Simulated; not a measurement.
6 insulators and semiconductors (one withheld from the table), relaxed with r2SCAN and computed in a PAW code, in order of their electronic dielectric constant. No spin polarisation and no zero-point or thermal terms; whether a cell exists isn't addressed.

| solid | mean ε∞, r2SCAN | gap, r2SCAN (eV) | gap, HSE06 (eV) | gap, PBE0 (eV) | PBE0 − HSE06 (eV) |
| --- | --- | --- | --- | --- | --- |
| ScAl3N4 (ordering on wurtzite) | 4.8 | 4.26 | 5.03 | 5.76 | +0.73 |
| YAl3N4 (ordering on wurtzite) | 5.2 | 2.82 | 3.45 | 4.15 | +0.70 |
| Ge2CN4 (β-Si3N4 sites, P2_1/m) | 5.4 | 1.42 | 2.53 | 3.29 | +0.76 |
| La3YN4 (ordering on wurtzite) | 6.5 | 1.62 | 2.31 | 3.00 | +0.69 |
| Al4SbP3 (ordering on zincblende) | 8.1 | 0.90 | 1.20 | 1.85 | +0.65 |

Q: HfTi3O8 (anatase sites, Cm) has a = 10.550 Å, b = 3.844 Å, c = 7.649 Å, β = 111.0° and an r2SCAN gap of 2.69 eV. Estimate its row.

A:

| solid | mean ε∞, r2SCAN | gap, r2SCAN (eV) | gap, HSE06 (eV) | gap, PBE0 (eV) | PBE0 − HSE06 (eV) |
| --- | --- | --- | --- | --- | --- |
| HfTi3O8 (anatase sites, Cm) | 5.4 | 2.69 | 3.82 | 4.57 | +0.75 |

HSE06 opens the r2SCAN gap by 0.30 to 1.13 eV; the correlation with 1/ε∞ is 0.63, and six solids can't settle a trend.

Spin-orbit coupling is left out, which matters wherever the heavy atoms make up the band edges.

The meshes of the hybrids are coarse, so their gaps aren't converged to the digits shown.

For a response run the program warns that the ground state's bands aren't all converged, so ε∞ carries an extra error.

Timing: 42 timed runs behind this (inputs of 8 to 14 atoms) took 4.7 s to 3.4 min of wall time each (median 39 s), on 2 to 4 threads of various AMD EPYC and Intel Xeon processors, plus one NVIDIA H100 GPU for 14 of the runs. The hosts were shared, and the program was a development build.
